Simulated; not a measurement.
MgSe:

```xyz
2
Lattice="4.4903 0.0000 0.0000 -2.2451 3.8887 0.0000 0.0000 0.0000 2.7588" Properties=species:S:1:pos:R:3 pbc="T T T"
Mg    0.0000    0.0000    0.0000
Se    2.2451    1.2962    1.3794
```

The cell was built by a generator and needn't be a form met in nature.

Base run:

| Property | Result |
| --- | --- |
| Program | unnamed code |
| Functional | r2SCAN |
| Potentials or basis | built-in PAW |
| Cutoff | 500 eV (not typed: the program's choice for these potentials) |
| k mesh | 7 × 7 × 10 |
| Occupations | fermi-dirac, width 0.05 eV |
| Spin | no spin polarisation |

Its results: band gap on the k mesh none (metal or under the smearing width); pressure 1.8 GPa.

The run is repeated on the same cell with these changes: functional from r2SCAN to PBE; cutoff from 500 eV (not typed: the program's choice for these potentials) to 420 eV (not typed: the program's choice for these potentials); occupations from fermi-dirac, width 0.05 eV to gaussian, width 0.012 eV. What comes out?

Band gap on the k mesh none (metal or under the smearing width); pressure 2.7 GPa.

Caveats: the PAW data sets come from PBE, with cores solved anew for the run's functional, which leaves a small shift of forces and pressure (some runs).

Wall times with 2 atoms in the input: PBE single point, 2.7 s; r2SCAN band structure, 13 s. They ran on 2 threads of Arm Neoverse V2. Launch command: `dft run input.yaml --threads 2 --pin off --max-ram 5632MiB --backend cpu --events-out ev --progress --plain --runs-dir out`. Each time covers all that its run computed. The hosts were shared with other jobs. The program was a development build.
